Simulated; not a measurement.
## SbAs

```
CELL_PARAMETERS angstrom
3.90995 0.00000 0.00000
-1.95497 3.38612 0.00000
0.00000 0.00000 3.79932
ATOMIC_POSITIONS crystal
Sb 0.00000 0.00000 0.00000
As 0.33333 0.66667 0.50000
```

Atom numbers follow the list: Sb1, As2.

The cell was built from the WC type and relaxed in the same program, and has space group P-6m2; it needn't be a known or the stable phase.

No spin–orbit coupling, which matters for the heavy atoms here.

Levels of theory: DFT, PBE, all-electron LAPW, scalar-relativistic; DFT, PBE, PAW with the program's default frozen-core files, scalar-relativistic.

For LAPW: a Γ-centred 13×13×12 k mesh, Fermi–Dirac smearing of 0.03 eV, basis error target 0.5 meV/atom, no spin polarisation. PAW takes a cutoff of 420 eV at this cell. The runs share mesh, smearing and spin set-up. Values come from LAPW unless marked.

| Quantity | Value |
| --- | --- |
| Band gap | none: bands cross the Fermi level, a metal |
| Density of states at the Fermi level (0.2 eV bin) | 0.96 states/eV per cell |
| Löwdin charges (with 0.08 e of the cell spilling out of the atomic basis, so their sizes and signs hang on that basis) | Sb1 0.30, As2 -0.22 e |
| Bader charges (from the PAW run) | Sb1 +0.37, As2 -0.37 e |
| Volume per atom | 25.15 Å³ |
| Pressure at this cell | 0.5 kbar |

Of two timed runs behind this (inputs of 2 atoms), the shorter took 54 s of wall time and the longer 2.2 min, on one thread of Arm Neoverse N1. Launch command: `dft run input.yaml --threads 1 --pin off --max-ram 2048MiB --backend cpu --events-out ev --progress --plain --runs-dir out`. The hosts were shared with other jobs. The program was a development build.
